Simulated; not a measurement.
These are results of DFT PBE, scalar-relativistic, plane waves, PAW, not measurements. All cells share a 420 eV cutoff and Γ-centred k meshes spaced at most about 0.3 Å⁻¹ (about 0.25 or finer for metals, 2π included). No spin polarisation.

These are static total energies at zero pressure.

Two relaxed structures of Mg₂ZnTe₃:

A.

```cif
data_structure
_symmetry_space_group_name_H-M 'P-6m2'
_symmetry_Int_Tables_number 187
_cell_length_a 4.1966
_cell_length_b 4.1966
_cell_length_c 20.3732
_cell_angle_alpha 90.000
_cell_angle_beta 90.000
_cell_angle_gamma 120.000
_cell_volume 310.73
loop_
_atom_site_label
_atom_site_type_symbol
_atom_site_symmetry_multiplicity
_atom_site_Wyckoff_symbol
_atom_site_fract_x
_atom_site_fract_y
_atom_site_fract_z
_atom_site_occupancy
Mg1 Mg 2 g 0.00000 0.00000 0.08487 1
Mg2 Mg 2 g 0.00000 0.00000 0.74523 1
Zn1 Zn 2 g 0.00000 0.00000 0.41980 1
Te1 Te 1 c 0.33333 0.66667 0.00000 1
Te2 Te 2 h 0.33333 0.66667 0.34044 1
Te3 Te 2 i 0.66667 0.33333 0.16983 1
Te4 Te 1 f 0.66667 0.33333 0.50000 1
```

B.

```cif
data_structure
_symmetry_space_group_name_H-M 'P6_3mc'
_symmetry_Int_Tables_number 186
_cell_length_a 4.5165
_cell_length_b 4.5165
_cell_length_c 22.3067
_cell_angle_alpha 90.000
_cell_angle_beta 90.000
_cell_angle_gamma 120.000
_cell_volume 394.06
loop_
_atom_site_label
_atom_site_type_symbol
_atom_site_symmetry_multiplicity
_atom_site_Wyckoff_symbol
_atom_site_fract_x
_atom_site_fract_y
_atom_site_fract_z
_atom_site_occupancy
Mg1 Mg 2 b 0.33333 0.66667 0.33744 1
Mg2 Mg 2 b 0.33333 0.66667 0.66637 1
Zn1 Zn 2 b 0.33333 0.66667 0.00190 1
Te1 Te 2 b 0.33333 0.66667 0.12223 1
Te2 Te 2 b 0.33333 0.66667 0.46433 1
Te3 Te 2 b 0.33333 0.66667 0.79273 1
```

**Question.** Which form is favoured at zero pressure, and by what margin per atom?

**Answer.** B is lower, by 132 meV/atom. A has Mg and Zn ordered on nickel arsenide sites, space group P-6m2 (No. 187), 25.9 Å³/atom and no gap on its mesh; B has Mg and Zn ordered on wurtzite sites, space group P6_3mc (No. 186), 32.8 Å³/atom and a gap of 1.41 eV. Counting Te atoms around Mg and Zn (those within 1.25 times the shortest such distance or 1.15 times the sum of covalent radii, 1.27 where that leaves under three), A has Mg 6, Zn 6 and B has Mg 4, Zn 4. The lower one is the more open, so pressure narrows the difference. In A, around Mg on its first site lie 6 Te at 2.98 Å and 2 Mg at 3.46 Å; Zn has 6 Te at 2.91–2.92 Å, 1 Zn at 3.27 Å and 1 Mg at 3.36 Å; Te on a site of symmetry -6m2 is surrounded by 6 Mg at 2.98 Å; 4 more sites not described. In B, around Mg on its first site lie 4 Te at 2.79–2.83 Å; Zn has 4 Te at 2.68–2.74 Å; Te on its first site is surrounded by 1 Zn at 2.68 Å and 3 Mg at 2.79 Å; 3 more sites not described. Both come from invented guesses.

These runs have no spin–orbit coupling, which can matter for Te. Kohn–Sham gaps at this level usually fall short of measured ones. The missing spin–orbit coupling can work the other way here. Cells relaxed within their symmetry can be saddle points.
